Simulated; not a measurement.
An input:

```yaml
crystal:
  lattice:
    - [0.0, 1.7801477551, 1.7801477551]
    - [1.7801477551, 0.0, 1.7801477551]
    - [1.7801477551, 1.7801477551, 0.0]
  atoms:
    - { symbol: C, position: [0.5, 0.5, 0.5] }
    - { symbol: C, position: [0.75, 0.75, 0.75] }
hamiltonian:
  xc: r2scan
  pseudopotentials:
    kind: paw_fr
    paw:
      C: "pseudopotentials/C.paw"
basis:
  ecutwfc: 500
  fft_grid_basis: typed
kpoints:
  mp_grid: { grid: [11, 11, 11], shift: [0, 0, 0] }
magnetization:
  noncollinear: true
  spin_orbit: true
scf:
  occupations: { method: fermi_dirac, width: 0.05 }
```

and its output:

```
Engine: dft, x86_64-unknown-linux-gnu
Pseudopotentials: kind: paw_fr
Pseudopotential: C, paw_fr, valence charge 4, recommended cutoff 500 eV (meta_gga) 
Functional definition: r2SCAN
  parameter k0 = 0.174
  parameter k1 = 0.065
  parameter a1 = 4.9479
  exchange = r2scan_x(k0 = k0, k1 = k1, a1 = a1)
  correlation = r2scan_c
non-collinear run that drives no moment, with spin-orbit: no starting moment large enough to seed its density (crystal.atoms[].spin), no starting occupations that ask for one, no magnetisation constraint and no magnetic field, so the semilocal B_xc is pinned to zero
Crystal: 2 atoms, lattice volume = 11.282 Å³
Basis set: ecut = 500 eV, 283 PW (Γ), exchange–correlation on 80×80×80 points (64 copies of the dense FFT grid, shifted against one another)
Bands: 16, of which v1, the nominal top of the filled ones, is band 8 counted from 1 (7 counted from 0)
Symmetry: 48 space group operations + 48 with time reversal
Magnetic group: BNS 227.129 (UNI 1631), of the structure as read, at distance tolerance 2.2e-5 Å
k-points: 56 of 1331
Projection manifold: j_resolved (fully-relativistic pseudo-atomic orbitals)
Non-local potential: C, projectors of the file, l = 0: 2, l = 1: 4, l = 2: 2
PAW form: soft (Blöchl's): semilocal exchange-correlation on the pseudo side does not see the compensation charge
PAW frozen core: C, regenerated for the run's functional (the file was generated under x = pbe(κ = 0.804, μ = 0.2195149727645171), c = pbe(β = 0.06672455060314922))
PAW one-centre angular grid: C, 302 points (default); XC on 249 of its mesh's 2573 points in the sphere
Initial density: superposition of atomic densities (chi_scale 0.1, normalization cell)
Initial wavefunctions: pseudopotential atomic-orbital guess
Functional: x = r2scan, c = r2scan; τ floored in thin density (d = 2e-4 eV/Å³)
SCF iter   1: F=—  HF=-503.250228 eV  |F-HF|=—  |Δ(HF+E_count)|=         —  Δρ=1.38e-1  dr2=1.49e0  dr2_τ=1.18e-1  dr2_m=0.00e0 (ungated)  ethr=3.10e-3  |M|=0.00e0 ∫|m|=0.00e0 μB  |m|>n=0.0e0 m-floor=0.0e0 τ_xc=0.0e0  β_m=0.30  ⟨swp⟩=5.6  Hψ=2686  notcnv=0  defer=6
SCF iter   2: F=—  HF=-503.129870 eV  |F-HF|=—  |Δ(HF+E_count)|=   1.20e-1  Δρ=8.95e-2  dr2=5.99e-1  dr2_τ=3.51e-3  dr2_m=0.00e0 (ungated)  ethr=3.10e-3  |M|=0.00e0 ∫|m|=0.00e0 μB  |m|>n=0.0e0 m-floor=0.0e0 τ_xc=0.0e0  β_m=0.56  ⟨swp⟩=3.0  Hψ=1037  notcnv=0  defer=160
SCF iter   3: F=—  HF=-503.086334 eV  |F-HF|=—  |Δ(HF+E_count)|=   4.35e-2  Δρ=7.52e-3  dr2=2.24e-3  dr2_τ=6.34e-5  dr2_m=0.00e0 (ungated)  ethr=3.10e-3  |M|=0.00e0 ∫|m|=0.00e0 μB  |m|>n=0.0e0 m-floor=0.0e0 τ_xc=0.0e0  β_m=0.66  ⟨swp⟩=2.0  Hψ=717  notcnv=0  defer=160
SCF iter   4: F=—  HF=-503.088000 eV  |F-HF|=—  |Δ(HF+E_count)|=   1.67e-3  Δρ=1.46e-3  dr2=1.17e-4  dr2_τ=2.63e-6  dr2_m=0.00e0 (ungated)  ethr=2.80e-5  |M|=0.00e0 ∫|m|=0.00e0 μB  |m|>n=0.0e0 m-floor=0.0e0 τ_xc=0.0e0  β_m=0.83  ⟨swp⟩=2.6  Hψ=647  notcnv=0  defer=160
SCF iter   5: F=—  HF=-503.087993 eV  |F-HF|=—  |Δ(HF+E_count)|=   7.07e-6  Δρ=2.51e-5  dr2=1.74e-8  dr2_τ=4.52e-9  dr2_m=0.00e0 (ungated)  ethr=1.25e-9  |M|=0.00e0 ∫|m|=0.00e0 μB  |m|>n=0.0e0 m-floor=0.0e0 τ_xc=0.0e0  β_m=0.86  ⟨swp⟩=2.1  Hψ=1433  notcnv=0
SCF iter   6: F=-503.087993 eV  HF=-503.087993 eV  |F-HF|=8.79e-10  |Δ(HF+E_count)|=   5.37e-8  Δρ=3.94e-6  dr2=5.12e-10  dr2_τ=3.96e-11  dr2_m=0.00e0 (ungated)  ethr=2.17e-10  |M|=0.00e0 ∫|m|=0.00e0 μB  |m|>n=0.0e0 m-floor=0.0e0 τ_xc=0.0e0  ⟨swp⟩=1.0  Hψ=1206  notcnv=0
SCF 1 converged in 6 iterations: F = -503.087993 eV  dr2 = 5.12e-10
SCF converged after 6 iterations
Magnetization: |M| = 0.0000 μB,  M = (+0.0000, +0.0000, +0.0000) μB
Absolute magnetization: 0.0000 μB (∫|m|)
  site 0: m = (+0.0000, +0.0000, +0.0000) μB, |m| = 0.0000 μB  (R = 0.64 Å)
  site 1: m = (+0.0000, +0.0000, +0.0000) μB, |m| = 0.0000 μB  (R = 0.64 Å)
Free energy (F): -503.087993 eV
Harris-Foulkes:  -503.087993 eV  (|F-HF|=8.79e-10)
Internal energy: -503.087993 eV  (E = F + TS)
E sigma→0 (E₀):  -503.087993 eV
Fermi energy:    15.550000 eV
--- Per-component energies (eV) ---
  E_band       = 30.778645
  E_kinetic    = 184.518431
  E_local      = -120.752078  (includes V_loc(G=0)·N_el)
  E_nonlocal   = 52.588623
  E_hartree    = 26.605504
  E_xc         = -95.961173
  E_vxc        = -132.608071  (∫ρ·V_xc dr)
  E_paw        = -201.446474  (= ΣΔE_a)
  E_vpaw       = -13.176472  (= ΣTr[D̂ρ^β])
  E_aug_tail   = 0.000008  (compensation charges beyond the density's cutoff)
  E_vtau       = 6.997050  (kinetic-family band-sum trace: ∫τ·v_τ [+ j·A + Jᵃ·Aᵃ] dr)
  E_ewald      = -348.591208
  E_core_change = -0.049626  (= ΣΔE_core)
  E_smearing   = -0.000000  (= −TS)
  E_closure    = 0.000000  (closes the sum)
  Σ components = -503.087993   (vs F -503.087993, Δ=0.00e0)
```

Command:

```sh
dft run input.yaml --threads 1 --pin off --max-ram 3584MiB --backend cpu --events-out ev --progress --plain --runs-dir out
```

On 1 thread of Intel(R) Xeon(R) Platinum 8259CL CPU @ 2.50GHz (Skylake/Cascade Lake) (shared host) this took about 4.2 s of wall time and 4.2 s of CPU time.
